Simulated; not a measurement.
## ScH3: rattling a relaxed structure

The cell was found from a proposed guess, not taken from experiment.

All numbers below come from DFT PBE, scalar-relativistic, plane waves, PAW. Settings: cutoff 420 eV, Γ-centred mesh 6×6×8 on the computed 8-atom cell, Gaussian smearing of 0.02 eV; no spin polarisation.

The cell below (8 atoms, space group P6_3/m (No. 176)) is relaxed within its symmetry.

```cif
data_structure
_symmetry_space_group_name_H-M 'P 1'
_symmetry_Int_Tables_number 1
_cell_length_a 5.1405
_cell_length_b 5.1405
_cell_length_c 3.1929
_cell_angle_alpha 90.000
_cell_angle_beta 90.000
_cell_angle_gamma 120.000
_cell_volume 73.07
loop_
_atom_site_label
_atom_site_type_symbol
_atom_site_fract_x
_atom_site_fract_y
_atom_site_fract_z
_atom_site_occupancy
Sc1 Sc 0.66667 0.33333 0.75000 1
Sc2 Sc 0.33333 0.66667 0.25000 1
H1 H 0.40962 0.31753 0.25000 1
H2 H 0.68247 0.09209 0.25000 1
H3 H 0.90791 0.59038 0.25000 1
H4 H 0.09209 0.40962 0.75000 1
H5 H 0.59038 0.68247 0.75000 1
H6 H 0.31753 0.90791 0.75000 1
```

For the test it was strained at random (σ = 1.5 % a component), the atoms were moved at random (σ = 0.10 Å), and all was relaxed again on a coarse 4×3×3 mesh (in the run’s order of axes) with 0.10 eV smearing, with no symmetry imposed.

**Question.** What happens?

**Answer.** It returns, within 1 meV/atom of the unmoved cell on that mesh and with the same symmetry when read at 0.1 Å. No instability shows in this cell; modes of other wave vectors, which need another repeat, aren't tested.

Wall times with 8 atoms in the input, where recorded: PBE single point, 0.55 s; PBE cell relaxation (2 runs), 8 to 8.6 s each. They ran on one thread of AMD EPYC 9R45 (Zen 5). Launch command: `dft run input.yaml --threads 1 --pin off --max-ram 2560MiB --backend cpu --events-out ev --progress --plain --runs-dir out`. Each time covers all that its run computed. The hosts were shared with other jobs. The program was a development build.
